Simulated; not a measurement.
A generator proposed this cell of TiAs.

```cif
data_structure
_symmetry_space_group_name_H-M 'P 1'
_symmetry_Int_Tables_number 1
_cell_length_a 4.3276
_cell_length_b 4.3276
_cell_length_c 4.4958
_cell_angle_alpha 90.000
_cell_angle_beta 90.000
_cell_angle_gamma 90.000
_cell_volume 84.20
loop_
_atom_site_label
_atom_site_type_symbol
_atom_site_fract_x
_atom_site_fract_y
_atom_site_fract_z
_atom_site_occupancy
Ti1 Ti 0.50000 0.00000 0.04597 1
Ti2 Ti 0.00000 0.50000 0.04597 1
As1 As 0.50000 0.50000 0.68251 1
As2 As 0.00000 0.00000 0.45239 1
```

All numbers below come from an electronic-structure code, DFT PBE, scalar-relativistic, plane waves, PAW. Cutoff 420 eV; k points 4×4×4 on the computed 4-atom cell (Γ-centred); Gaussian smearing, width 0.10 eV; no spin polarisation.

Formation energies are uncorrected and refer to the elements' standard structures at the same level.

**Question.** Estimate its pressure, forces and energy as it stands.

**Answer.** The pressure is -10.1 GPa (the mean over three directions, positive in compression), the largest force is 1.47 eV/Å, and the energy is −0.16 eV/atom against the elements. The shortest distance is 2.71 Å.

**Question.** How much does it gain on relaxing, and where does it end?

**Answer.** Relaxing gains about 0.42 eV/atom (the start's value is from the coarse mesh, so the gain is rough) in 27 ionic steps and ends at −0.58 eV/atom on the finer mesh. The symmetry goes from P4mm (No. 99) to P4/mmm (No. 123), and the primitive cell from 4 to 2 atoms. The end has the tetragonally distorted caesium chloride type. The volume per atom shrinks by 22.8 %, from 21.0 to 16.3 Å³. The shortest distance goes from 2.71 Å (Ti–As) to 2.77 Å (Ti–As). Conventional cell: a = 3.312 Å, c = 2.963 Å. Around Ti lie 8 As at 2.77 Å, 2 Ti at 2.96 Å and 4 Ti at 3.31 Å; As is surrounded by 8 Ti at 2.77 Å, 2 As at 2.96 Å and 4 As at 3.31 Å.

The last run used a 16×16×18 mesh (in the run's order of axes) for its 2-atom cell and Gaussian smearing of 0.10 eV. The reference form of As is held partly by dispersion forces, which this level lacks. The relaxation can't lower the symmetry of the start. A structure relaxed within its symmetry needn't be a true minimum.

Wall time of the runs with 2 to 4 atoms in the input, where recorded: PBE single point (2 runs), 2.4 to 4.3 s each; PBE cell relaxation (3 runs), 4.2 to 54 s each. They ran on one thread of Intel Xeon Platinum 8581C (Emerald Rapids). Launch command: `dft run input.yaml --threads 1 --pin off --max-ram 2560MiB --backend cpu --events-out ev --progress --plain --runs-dir out`. Each time covers all that its run computed. The hosts were shared with other jobs. The program was a development build.
